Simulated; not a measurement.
The cell of In2PtSe5 is invented: species swapped into a database cell of Li5NCl2 (R-3m, No. 166), with Se on the Li sites, Pt on the N sites and In on the Cl sites. Lengths were set from tabulated atomic sizes, so they are only a guess.

```xyz
8
Lattice="2.1493 1.2409 11.2766 -2.1493 1.2409 11.2766 0.0000 -2.4819 11.2766" Properties=species:S:1:pos:R:3 pbc="T T T"
In    0.0000    0.0000    7.3825
In    0.0000    0.0000   26.4473
Pt    0.0000    0.0000    0.0000
Se    0.0000    0.0000   16.9149
Se    0.0000    0.0000   31.5608
Se    0.0000    0.0000    2.2691
Se    0.0000    0.0000   22.8143
Se    0.0000    0.0000   11.0155
```

The calculation used DFT PBE, scalar-relativistic, plane waves, PAW. Cutoff 420 eV, Gaussian smearing, Γ-centred meshes. Cell and atoms relax first on a coarse mesh, the cell is then made exact in the group found at 0.06 to 0.08 Å, and last on a converged mesh; the steps can't lower the symmetry of their start. No spin polarisation.

A guess keeps its type if space group and coordination stay and the shape of the cell changes little (axis ratios within about 15 %, angles within 6°); the volume may change.

Q: Does this structure survive the relaxation?

A: It doesn't keep its type. The symmetry stays R-3m (No. 166). The volume per atom grows by 17.4 %, from 22.6 to 26.5 Å³. The shortest distance goes from 2.27 Å (Pt–Se) to 2.56 Å (Pt–Se). The ratio c/a of the conventional cell changes by a factor of 1.57. Counting neighbours within 15 % of an atom's shortest distance, the start has In 6, Pt 8, Se 1/6 and the end In 6, Pt 6, Se 3/6. In detail, at the end In has 3 Se at 2.66 Å and 3 Se at 2.95 Å; Pt is surrounded by 6 Se at 2.56 Å; Se on a site of symmetry -3m has 6 In at 2.95 Å; 2 more sites not described.

```
In Pt Se
1.0
     1.95249    1.12727   16.04699
    -1.95249    1.12727   16.04699
     0.00000   -2.25454   16.04699
In Pt Se
2 1 5
Direct
  0.20613 0.20613 0.20613
  0.79387 0.79387 0.79387
  0.00000 0.00000 0.00000
  0.50000 0.50000 0.50000
  0.90193 0.90193 0.90193
  0.09807 0.09807 0.09807
  0.69206 0.69206 0.69206
  0.30794 0.30794 0.30794
```

Formation energies are uncorrected and refer to the elements' standard structures at the same level.

Q: At what energy does it end?

A: −0.43 eV/atom. A negative formation energy is needed for stability but isn't enough: competing phases decide.

The last run used a 12×12×12 mesh for its 8-atom cell and Gaussian smearing of 0.10 eV. No dispersion correction is applied, so the spacing and binding between layers, chains or molecules are poorly described. Spin–orbit coupling, which can matter for Pt, is left out. The reference form of Se is held partly by dispersion forces, which this level lacks. Symmetry constrained the relaxation, so the result can be a saddle point.

In counts of neighbours, a slash parts the counts of unlike sites.

Wall-clock times with 8 atoms in the input, where recorded: PBE single point (2 runs), 44 s each; PBE cell relaxation (3 runs), 55 s to 10 min each. They ran on one thread of Intel Xeon 6975P-C (Granite Rapids). Launch command: `dft run input.yaml --threads 1 --pin off --max-ram 2560MiB --backend cpu --events-out ev --progress --plain --runs-dir out`. The times give a sense of scale, and aren't a controlled comparison. The hosts were shared, and the program was a development build.
